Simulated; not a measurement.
Theory: DFT PBE, scalar-relativistic, plane waves, PAW. All cells share a 420 eV cutoff and Γ-centred k meshes spaced at most about 0.3 Å⁻¹ (about 0.25 or finer for metals, 2π included). No spin polarisation.

Temperature and zero-point effects are left out.

Two relaxed structures of Mg₄Au:

A.

Space group Cmmm (No. 65). a = 4.556 Å, b = 10.813 Å, c = 4.598 Å, α = 90.00°, β = 90.00°, γ = 90.00°
```tsv
atom	site	symmetry	x	y	z
Mg	4j	m2m	0.5000	0.6431	0.5000
Mg	4i	m2m	0.0000	0.6453	0.0000
Au	2a	mmm	0.0000	0.0000	0.0000
```

B.

Space group Pm-3m (No. 221). a = 5.128 Å, b = 5.128 Å, c = 5.128 Å, α = 90.00°, β = 90.00°, γ = 90.00°
```
atom  site  symmetry       x       y       z
  Mg    3d    4/mm.m  0.5000  0.0000  0.0000
  Mg    1b      m-3m  0.5000  0.5000  0.5000
  Au    1a      m-3m  0.0000  0.0000  0.0000
```

Task: Which is lower in energy, and by how much?

Result: A is lower, by 200 meV/atom. A has space group Cmmm (No. 65), 22.7 Å³/atom and no gap on its mesh; B has space group Pm-3m (No. 221), 27.0 Å³/atom and no gap. Counting all near atoms (those within 1.25 times the shortest distance at each site; a plus sign parts nearer from farther groups; a slash parts the counts of unlike sites), A has Mg 2+9, Au 8 and B has Mg 2/12+8, Au 6. The denser one is the lower, and pressure would at first widen the difference. In A, around Mg on its first site lie 2 Au at 2.77 Å and 9 Mg at 3.10–3.25 Å; Mg on its second site has 2 Au at 2.77 Å and 9 Mg at 3.14–3.24 Å; Au is surrounded by 8 Mg at 2.77 Å. In B, around Mg on a site of symmetry 4/mmm lie 2 Au at 2.56 Å and 12 Mg at 3.63 Å; Mg on a site of symmetry m-3m is surrounded by 12 Mg at 3.63 Å; Au is surrounded by 6 Mg at 2.56 Å. Origin: A, invented, then shaken at random and relaxed again; B, invented. Shaken at random and relaxed again, B falls into A, 200 meV/atom lower, so it is a saddle point or a shallow minimum.

These runs have no spin–orbit coupling, which can matter for Au. Cells without such a test can be saddle points.
